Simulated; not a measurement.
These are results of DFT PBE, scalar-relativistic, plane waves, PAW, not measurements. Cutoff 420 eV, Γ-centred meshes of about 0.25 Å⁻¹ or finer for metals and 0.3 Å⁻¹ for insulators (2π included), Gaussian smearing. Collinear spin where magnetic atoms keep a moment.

All energies are static (0 K, no zero-point motion).

Two forms of PdRhF₃ were relaxed alike.

1. (ferromagnetic moments up to 0.6 μB)

```xyz
5
Lattice="4.1561 0.0000 0.0000 0.0000 4.1561 0.0000 0.0000 0.0000 4.1561" Properties=species:S:1:pos:R:3 pbc="T T T"
Pd    0.0000    0.0000    0.0000
Rh    2.0780    2.0780    2.0780
F     0.0000    2.0780    2.0780
F     2.0780    0.0000    2.0780
F     2.0780    2.0780    0.0000
```

2. (ferromagnetic moments up to 1.0 μB)

```xyz
5
Lattice="3.1113 0.0000 0.0000 0.0000 3.1113 0.0000 0.0000 0.0000 8.2036" Properties=species:S:1:pos:R:3 pbc="T T T"
Pd    0.0000    0.0000    4.1018
Rh    0.0000    0.0000    0.0000
F     0.0000    0.0000    1.9342
F     0.0000    0.0000    6.2694
F     1.5556    1.5556    4.1018
```

**Question.** Which form is favoured at zero pressure, and by what margin per atom?

**Answer.** Cell 2 is lower, by 60 meV/atom. Cell 1 has the cubic perovskite type, space group Pm-3m (No. 221), 14.4 Å³/atom and no gap on its mesh; cell 2 has space group P4/mmm (No. 123), 15.9 Å³/atom and no gap. Counting F atoms around Pd and Rh (those within 1.25 times the shortest such distance or 1.15 times the sum of covalent radii; the shortest distance is added where it is long for a bond), cell 1 has Pd 12 from 2.9 Å, Rh 6 and cell 2 has Pd 6, Rh 2. The lower one is the more open, so pressure narrows the difference. In cell 1, Pd has 12 F at 2.94 Å (long contacts); Rh is surrounded by 6 F at 2.08 Å; F has 2 Rh at 2.08 Å, 4 Pd at 2.94 Å and 8 F at 2.94 Å. In cell 2, Pd is surrounded by 6 F at 2.17–2.20 Å; around Rh lie 2 F at 1.93 Å; F on a site of symmetry 4mm has 1 Rh at 1.93 Å and 1 Pd at 2.17 Å; 1 more site not described. Both come from trial cells of a structure search, whose lowest cell (P6/mmm, 14.1 Å³/atom) lies 110 meV/atom below the lower of the two.

Another magnetic order may lie lower. Cells relaxed within their symmetry can be saddle points. Some structure types and database cells were kept out of the candidates from the start, so a known form may be missing.

Run times: 3 of the runs behind this (PBE cell relaxation; inputs of 5 to 10 atoms) took 48 s to 14 min of wall time each, on one thread of Arm Neoverse V1. Launch command: `dft run input.yaml --threads 1 --pin off --max-ram 2560MiB --backend cpu --events-out ev --progress --plain --runs-dir out`. The hosts were shared with other jobs. The program was a development build.
